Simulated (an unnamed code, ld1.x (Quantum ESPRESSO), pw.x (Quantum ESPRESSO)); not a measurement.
Equation-of-state test of one TM potential (antimony (Sb))

| Item | Value |
| --- | --- |
| Element | antimony |
| Generator | ld1.x (Quantum ESPRESSO) 7.5 |
| Type | norm-conserving Troullier–Martins (Kleinman–Bylander form) |
| Functional | PBEsol |
| Relativity | scalar-relativistic |
| Frozen core | [Kr] 4d10 |
| Valence charge | 5 |
| Reference configuration | 5s2 5p3 |
| Partial waves | 5s (bound): rc 1.85 bohr; 5p (bound): rc 2.55 bohr; 5d channel at -0.2 Ry: rc 2.80 bohr |
| Local potential | all-electron potential smoothed inside 1.64 bohr (lloc = -1) |
| Core correction | a·sin(br)/r model core inside 1.40 bohr |

Atomic tests: cutoffs needed: 25 Ry and 35 Ry (the cutoffs (Ry, on a coarse ladder) from which the occupation-weighted sum of valence levels, in a spherical-Bessel basis at the reference potential, stays within 10 and 1 mRy of its value at 400 Ry); ghost test: ghost state, extra bound levels that the all-electron valence spectrum of the same l lacks: s at -51.2 eV; a true bound ghost makes a file unfit for plane-wave use (spherical-Bessel basis up to 400 Ry, 20 bohr box); largest excitation error: -170 meV (all-electron minus pseudo) for 5s2 5p0, out of 7 test configurations.

Crystal test: diamond Sb in pw.x 7.5, no spin, 8³ k-points, Fermi–Dirac smearing 0.01 Ry, cutoffs 50/200 Ry. The lattice is a test structure that the element need not adopt, and mesh and smearing are coarse.

pw.x input:

```
&control
  calculation='scf', prefix='x', pseudo_dir='./', outdir='./tmp', tstress=.true., disk_io='low'
/
&system
  ibrav=0, nat=2, ntyp=1, ecutwfc=50, ecutrho=200, nbnd=12,
  occupations='smearing', smearing='fd', degauss=0.01
/
&electrons
  conv_thr=1e-09, mixing_beta=0.4, electron_maxstep=70
/
ATOMIC_SPECIES
Sb 1.0 Sb.UPF
CELL_PARAMETERS angstrom
  0.00000000 3.43716437 3.43716437
  3.43716437 0.00000000 3.43716437
  3.43716437 3.43716437 0.00000000
ATOMIC_POSITIONS crystal
Sb 0.0000 0.0000 0.0000
Sb 0.2500 0.2500 0.2500
K_POINTS automatic
8 8 8 0 0 0
```

```bash
pw.x < Sb.scf.in > Sb.scf.out
```

How does the run end?

It converges; the pressure is -2.69 GPa against 0.06 GPa from all-electron LAPW. This is a poor potential for the solid. Note: ghost state, extra bound levels that the all-electron valence spectrum of the same l lacks: s at -51.2 eV. A true bound ghost makes a file unfit for plane-wave use. The logarithmic derivative shows an extra or strongly shifted pseudo pole above the reference energy (d near 1.38 Ry). The log shows:

```
     kinetic-energy cutoff     =      50.0000  Ry
     charge density cutoff     =     200.0000  Ry
     scf convergence threshold =      1.0E-09
     Exchange-correlation= PBESOL
     number of k points=    29  Fermi-Dirac smearing, width (Ry)=  0.0100
     iteration #  1     ecut=    50.00 Ry     beta= 0.40
     total energy              =     -55.59014926 Ry
     estimated scf accuracy    <      10.34769204 Ry
     iteration #  2     ecut=    50.00 Ry     beta= 0.40
     total energy              =     -52.92887112 Ry
     estimated scf accuracy    <       3.26073036 Ry
     iteration #  3     ecut=    50.00 Ry     beta= 0.40
     total energy              =     -48.62730922 Ry
     estimated scf accuracy    <       9.35239396 Ry
     iteration #  4     ecut=    50.00 Ry     beta= 0.40
     total energy              =     -54.55316546 Ry
     estimated scf accuracy    <       6.66233309 Ry
     [... 23 iterations left out ...]
     iteration # 28     ecut=    50.00 Ry     beta= 0.40
     total energy              =     -53.76059588 Ry
     estimated scf accuracy    <       0.00000178 Ry
     iteration # 29     ecut=    50.00 Ry     beta= 0.40
     total energy              =     -53.76059608 Ry
     estimated scf accuracy    <       0.00000024 Ry
     iteration # 30     ecut=    50.00 Ry     beta= 0.40
     total energy              =     -53.76059609 Ry
     estimated scf accuracy    <          1.0E-09 Ry
     iteration # 31     ecut=    50.00 Ry     beta= 0.40
     the Fermi energy is     1.7713 ev
!    total energy              =     -53.76059609 Ry
     estimated scf accuracy    <          4.6E-10 Ry
     smearing contrib. (-TS)   =      -0.02119393 Ry
     The total energy is F=E-TS. E is the sum of the following terms:
     one-electron contribution =      -3.99580767 Ry
     hartree contribution      =       8.06643712 Ry
     xc contribution           =     -37.07658348 Ry
     ewald contribution        =     -20.73344813 Ry
     convergence has been achieved in  31 iterations
          total   stress  (Ry/bohr**3)                   (kbar)     P=      -26.93
```

Run time: one of the runs behind this took 2.2 s on one thread of Intel Xeon 6975P-C. The machine was shared, so the time is rough.
